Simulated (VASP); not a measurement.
# LiBr in VASP 6.6.1, single-point calculation

INCAR

```
LREAL = .FALSE.
NELM = 68
SIGMA = 0.02
ENCUT = 520
LASPH = .TRUE.
LWAVE = .FALSE.
EDIFF = 1E-7
ISMEAR = -1
GGA = AM
LCHARG = .FALSE.
ISIF = 2
PREC = Accurate
NBANDS = 12
IBRION = -1
NSW = 0
```

KPOINTS

```
KPOINTS created by Atomic Simulation Environment
0
Gamma
10 10 10
0 0 0
```

POSCAR

```
Li Br
 1.0000000000000000
     0.0000000000000000    2.7395650468000001    2.6710759205999999
     2.7395650468000001    0.0000000000000000    2.6710759205999999
     2.7395650468000001    2.7395650468000001    0.0000000000000000
 Li  Br
   1   1
Cartesian
  0.0000000000000000  0.0000000000000000  0.0000000000000000
  2.7395650468000001  2.7395650468000001  2.6710759205999994
```

The recommended PBE PAW datasets give the neutral cell 10 valence electrons.

Command

```
mpirun -np 1 vasp_std
```

OSZICAR

```
N       E                     dE             d eps       ncg     rms          rms(c)
DAV:   1     0.414387700389E+02    0.41439E+02   -0.39232E+03  2448   0.754E+02
DAV:   2    -0.399976313681E+01   -0.45439E+02   -0.43348E+02  3088   0.135E+02
DAV:   3    -0.656887451239E+01   -0.25691E+01   -0.25622E+01  3204   0.332E+01
DAV:   4    -0.663040190106E+01   -0.61527E-01   -0.61500E-01  3372   0.506E+00
DAV:   5    -0.663114637094E+01   -0.74447E-03   -0.74446E-03  3244   0.490E-01    0.209E+00
DAV:   6    -0.659815808854E+01    0.32988E-01   -0.60913E-02  3196   0.117E+00    0.123E+00
DAV:   7    -0.659947485304E+01   -0.13168E-02   -0.39487E-02  3588   0.104E+00    0.409E-01
DAV:   8    -0.660184739133E+01   -0.23725E-02   -0.43093E-03  2948   0.424E-01    0.507E-02
DAV:   9    -0.660185978671E+01   -0.12395E-04   -0.13168E-04  3024   0.831E-02    0.223E-02
DAV:  10    -0.660188880755E+01   -0.29021E-04   -0.59964E-05  2972   0.519E-02    0.984E-03
DAV:  11    -0.660189280660E+01   -0.39991E-05   -0.45071E-06  3192   0.135E-02    0.416E-03
DAV:  12    -0.660189297515E+01   -0.16855E-06   -0.56211E-07  2848   0.521E-03    0.835E-04
DAV:  13    -0.660189265772E+01    0.31743E-06   -0.35424E-08  2200   0.136E-03    0.427E-04
DAV:  14    -0.660189268472E+01   -0.26998E-07   -0.29789E-09  1508   0.426E-04
   1 F= -.66018927E+01 E0= -.66018927E+01  d E =-.599279E-13
```

From OUTCAR

```
k-points           NKPTS =    102   k-points in BZ     NKDIM =    102   number of bands    NBANDS=     12

   NELECT =      10.0000    total number of electrons

   dimension x,y,z NGX =    28 NGY =   28 NGZ =   30
   dimension x,y,z NGXF=    56 NGYF=   56 NGZF=   60

  energy-cutoff  :      520.00
  volume of cell :       40.09
      direct lattice vectors                 reciprocal lattice vectors
     0.000000000  2.739565047  2.671075921    -0.182510724  0.182510724  0.187190486
     2.739565047  0.000000000  2.671075921     0.182510724 -0.182510724  0.187190486
     2.739565047  2.739565047  0.000000000     0.182510724  0.182510724 -0.187190486

 k-points in reciprocal lattice and weights: KPOINTS created by Atomic Simulation Env
   0.00000000  0.00000000  0.00000000       0.001
   0.10000000 -0.00000000  0.00000000       0.008
   0.20000000 -0.00000000  0.00000000       0.008
   0.30000000  0.00000000  0.00000000       0.008
   0.40000000  0.00000000  0.00000000       0.008
   0.50000000  0.00000000  0.00000000       0.004
   0.10000000  0.10000000  0.00000000       0.002
   0.20000000  0.10000000  0.00000000       0.008
   ...

 E-fermi :   1.1148

 k-point     1 :       0.0000    0.0000    0.0000
  band No.  band energies     occupation
      1     -42.8911      2.00000
      2     -12.9891      2.00000
      3       0.5180      2.00000
      4       0.5999      2.00000
      5       0.5999      2.00000
      6       5.6537      0.00000
      7      11.0050      0.00000
      8      11.0050      0.00000
      9      11.2124      0.00000
     10      12.8163      0.00000
     11      12.8163      0.00000
     12      13.3256      0.00000

 k-point     2 :       0.1000   -0.0000    0.0000
  band No.  band energies     occupation
      1     -42.8909      2.00000
      2     -12.9442      2.00000
      3       0.1511      2.00000
      4       0.5261      2.00000
      5       0.5633      2.00000
      6       6.0258      0.00000
      7      10.4984      0.00000
      8      10.9485      0.00000
      9      11.1565      0.00000
     10      12.0180      0.00000
     11      12.2130      0.00000
     12      13.2771      0.00000

 k-point     3 :       0.2000   -0.0000    0.0000
  band No.  band energies     occupation
      1     -42.8906      2.00000
      2     -12.8226      2.00000
      3      -0.7342      2.00000
      4       0.4645      2.00000
      5       0.4717      2.00000
      6       6.5552      0.00000
      7      10.1270      0.00000
      8      10.1499      0.00000
      9      10.4217      0.00000
     10      12.4482      0.00000
     11      12.4816      0.00000
     12      13.5759      0.00000

 k-point     4 :       0.3000    0.0000    0.0000
  band No.  band energies     occupation
      1     -42.8902      2.00000
      2     -12.6631      2.00000
      3      -1.6209      2.00000
      4       0.3658      2.00000
      5       0.3964      2.00000
      6       6.5305      0.00000
      7       9.2945      0.00000
      8       9.5274      0.00000
      9      10.9306      0.00000
     10      13.6126      0.00000
     11      13.6663      0.00000
     12      13.9182      0.00000

 ...

  Total        0.0728451      0.0728451      0.2911156      0.0000000     -0.0000000      0.0000000
  in kB        2.9109291      2.9109291     11.6331320      0.0000000     -0.0000000      0.0000000
  external PRESSURE =       5.8183301 kB  Pullay stress =       0.0000000 kB

 POSITION                                       TOTAL-FORCE (eV/Angst)
 -----------------------------------------------------------------------------------
      0.00000      0.00000      0.00000         0.000000      0.000000      0.000000
      2.73957      2.73957      2.67108        -0.000000     -0.000000      0.000000
 -----------------------------------------------------------------------------------
    total drift:                                0.000000      0.000000      0.000000

  FREE ENERGIE OF THE ION-ELECTRON SYSTEM (eV)
  ---------------------------------------------------
  free  energy   TOTEN  =        -6.6018926847 eV

  energy  without entropy=       -6.6018926847  energy(sigma->0) =       -6.60189268
```

It converged. Results: gap between bands v and c on the k mesh 5.05 eV; least direct gap on the k mesh 5.05 eV; pressure 0.6 GPa. Band v is the last that the valence electrons fill when counted band by band, and c is the next.

On sound settings PBE gives a gap of 5.09 eV on its mesh and a pressure of 1.2 GPa for the intended cell.

The run took about 34 s on one core of a shared host (Intel Xeon Platinum 8488C) and held 0.19 GiB at most.
